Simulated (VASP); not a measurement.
Wanted: the native input for a VASP 6.6.1 run.

```yaml
Task: relaxation of cell and atoms
Functional: PBEsol
Potentials_or_basis: VASP PAW PBE potentials, release 64 (In_d, Ga_d, As)
Cutoff: 520 eV
k_mesh: 4 × 4 × 4
Occupations: gaussian, width 0.03 eV
Spin: no spin polarisation
Further_INCAR_settings: ALGO = Normal; EDIFF = 1e-06; IBRION = 2; EDIFFG = -0.01; NSW = 60; ISIF = 3
```

The structure of InGaAs2 lies in POSCAR:

```
InGaAs2
1.0
    0.0000000000      5.8600000000      5.8600000000
    5.8600000000      0.0000000000      5.8600000000
    5.8600000000      5.8600000000      0.0000000000
In Ga As
4 4 8
Direct
    0.0000000000      0.0000000000      0.0000000000
    0.0000000000      0.5000000000      0.0000000000
    0.0000000000      0.5000000000      0.5000000000
    0.5000000000      0.5000000000      0.5000000000
    0.0000000000      0.0000000000      0.5000000000
    0.5000000000      0.0000000000      0.0000000000
    0.5000000000      0.0000000000      0.5000000000
    0.5000000000      0.5000000000      0.0000000000
    0.1250000000      0.1250000000      0.1250000000
    0.1250000000      0.1250000000      0.6250000000
    0.1250000000      0.6250000000      0.1250000000
    0.1250000000      0.6250000000      0.6250000000
    0.6250000000      0.1250000000      0.1250000000
    0.6250000000      0.1250000000      0.6250000000
    0.6250000000      0.6250000000      0.1250000000
    0.6250000000      0.6250000000      0.6250000000
```

The cell comes from a database or a generator and needn't be the stable form of this composition.

These files were run (other wordings do the same):

INCAR

```
PREC     = Accurate       # precision mode
ENCUT    = 520            # plane-wave cutoff, eV
EDIFF    = 1E-6           # SCF threshold, eV
ISMEAR   = 0              # smearing method
SIGMA    = 0.03           # smearing width, eV
LREAL    = False          # projectors in reciprocal space
LASPH    = True           # aspherical terms in the spheres
NELM     = 60             # most SCF steps
ALGO     = Normal         # electronic algorithm
ISIF     = 3              # what is computed and relaxed
LWAVE    = False          # write WAVECAR
LCHARG   = False          # write CHGCAR
GGA      = PS             # functional
IBRION   = 2              # ionic algorithm
NSW      = 60             # ionic steps
EDIFFG   = -0.01          # ionic threshold
```

KPOINTS

```
regular mesh
0
Gamma
  4 4 4
```

Potentials or basis: VASP PAW PBE potentials, release 64 (In_d, Ga_d, As).

The run is started by

```bash
$ cat potpaw_PBE.64/In_d/POTCAR potpaw_PBE.64/Ga_d/POTCAR potpaw_PBE.64/As/POTCAR > POTCAR
$ mpirun -np 1 vasp_std > vasp.out
```

It gave:

```json
{
  "Relaxed volume": "25.44 Å³/atom",
  "Relaxed cell": "a = 8.315 Å, b = 8.315 Å, c = 8.321 Å, α = 59.98°, β = 59.98°, γ = 60.10°",
  "Space group after relaxing (to 0.05 Å)": "Ima2 (No. 46)",
  "Energy gained by relaxing": "35.4 meV/atom",
  "Ionic steps": "9",
  "Pressure after relaxing": "0.0 GPa",
  "Largest force after relaxing": "0.007 eV/Å",
  "Band gap on the k mesh": "0.02 eV, direct"
}
```

Caveat: the PAW data sets were made with another functional, which shifts forces and pressure a little; spin-orbit coupling is left out, which moves the levels of the heavy elements.

Run time: 59 min on 1 thread of AMD EPYC 9R45 (Zen 5) (shared host), peak memory 0.91 GiB.
